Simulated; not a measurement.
# Single run: SrBiIO₂

The input file (plane waves):

```yaml
crystal:
  lattice:
    - [5.74140424, -0.03031723, 0.00231251]
    - [2.90563984, -6.83578911, 0.0712229]
    - [-0.00225817, 0.05939267, -5.70333637]
  atoms:
    - { symbol: I, position: [0.724648, 0.501542, 0.745784] }
    - { symbol: I, position: [0.244273, 0.481226, 0.264542] }
    - { symbol: O, position: [0.216808, 0.018528, 0.008137] }
    - { symbol: O, position: [0.726145, 0.015397, 0.513978] }
    - { symbol: O, position: [0.757641, 0.990721, 0.984034] }
    - { symbol: O, position: [0.23768, 0.003462, 0.512075] }
    - { symbol: Sr, position: [0.403459, 0.200629, 0.753433] }
    - { symbol: Sr, position: [0.591337, 0.822414, 0.248765] }
    - { symbol: Bi, position: [0.068635, 0.848332, 0.736826] }
    - { symbol: Bi, position: [0.920614, 0.146287, 0.252443] }
kpoints:
  mp_grid: { grid: [4, 3, 3], shift: [0.0, 0.5, 0.0] }
magnetization:
  spin_polarized: false
scf:
  occupations: { method: fermi_dirac, width: 0.0172 }
hamiltonian:
  pseudopotentials: { kind: paw }
  xc: r2scan
basis:
  ecutwfc: "400 eV"
output:
  forces: true
  stress: true
  eigenvalues: true
```

Run with:

```bash
dft run input.yaml --threads 1 --pin off --max-ram 2560MiB --backend cpu --events-out ev --progress --plain --runs-dir out
```

Origin of the cell: a known structure type with other elements, at an estimated volume, so it need not be a known compound.

Output (shortened):

```
SCF iter   1: F=—  HF=-49271.570826 eV  Δρ=6.36e-3  dr2=1.05e-1  dr2_τ=2.67e-1  defer=3
SCF iter   2: F=—  HF=-49271.795229 eV  Δρ=3.68e-3  dr2=1.22e-2  dr2_τ=3.85e-3  defer=109
SCF iter   3: F=—  HF=-49271.798314 eV  Δρ=1.51e-3  dr2=3.43e-3  dr2_τ=2.66e-4  defer=52
SCF iter   4: F=—  HF=-49271.798577 eV  Δρ=3.49e-4  dr2=2.40e-4  dr2_τ=2.42e-5  defer=52
SCF iter   5: F=—  HF=-49271.798578 eV  Δρ=1.47e-4  dr2=4.30e-5  dr2_τ=5.65e-6  defer=52
SCF iter   6: F=—  HF=-49271.798534 eV  Δρ=5.45e-5  dr2=6.06e-6  dr2_τ=6.96e-7  defer=52
SCF iter   7: F=—  HF=-49271.798535 eV  Δρ=1.17e-5  dr2=2.15e-7  dr2_τ=3.63e-8  defer=52
SCF iter   8: F=-49271.798535 eV  HF=-49271.798535 eV  Δρ=3.25e-6  dr2=2.12e-8  dr2_τ=1.12e-9
SCF 1 converged in 8 iterations: F = -49271.798535 eV  dr2 = 2.12e-8
SCF converged after 8 iterations
Free energy (F): -49271.798535 eV
Harris-Foulkes:  -49271.798535 eV  (|F-HF|=9.85e-9)
Internal energy: -49271.798535 eV  (E = F + TS)
E sigma→0 (E₀):  -49271.798535 eV
Fermi energy:    9.099936 eV
--- Per-component energies (eV) ---
  E_band       = -1134.278587
  E_kinetic    = 2182.869734
  E_local      = -9649.185708  (includes V_loc(G=0)·N_el)
  E_nonlocal   = 1544.825672
  E_hartree    = 3881.783562
  E_xc         = -1149.798469
  E_vxc        = -1376.962138  (∫ρ·V_xc dr)
  E_paw        = -37129.140031  (= ΣΔE_a)
  E_vpaw       = -1682.932600  (= ΣTr[D̂ρ^β])
  E_aug_tail   = 0.008864  (compensation charges beyond the density's cutoff)
  E_vtau       = 83.525376  (kinetic-family band-sum trace: ∫τ·v_τ [+ j·A + Jᵃ·Aᵃ] dr)
  E_ewald      = -8954.639521
  E_core_change = 1.477364  (= ΣΔE_core)
  E_smearing   = -0.000000  (= −TS)
  Σ components = -49271.798535   (vs F -49271.798535, Δ=0.00e0)
--- Forces (eV/Å), atoms counted from 1 ---
  atom   1  I      0.268541    -0.219581    -0.193773
  atom   2  I     -0.059343    -0.327663     0.249405
  atom   3  O      0.006703     0.999131     0.611868
  atom   4  O      2.045305     1.069463     0.965889
  atom   5  O      0.678790    -0.238748    -0.958466
  atom   6  O     -1.303286     0.041078     0.398144
  atom   7  Sr    -0.897257    -0.425374    -0.640484
  atom   8  Sr    -0.381270     0.447110     0.171326
  atom   9  Bi     0.054664    -0.907252    -0.439351
  atom  10  Bi    -0.412896    -0.438179    -0.164570
  max |Σ_I F_I| component: 4.98e-5 eV/Å
--- Stress (GPa, compression-positive) ---
        2.860371       0.905892       1.623864
        0.905892       1.656215       0.834385
        1.623864       0.834385       3.326230
  P = ⅓ Tr σ = 2.6143 GPa (26.143 kbar)
```

Caveats: no spin-orbit coupling, though heavy elements are present; the cutoff lies below the datasets' advice.

Time: 42 s on 1 thread of Arm Neoverse V2, on a shared host, peak memory 0.76 GiB, from the program's own first density.
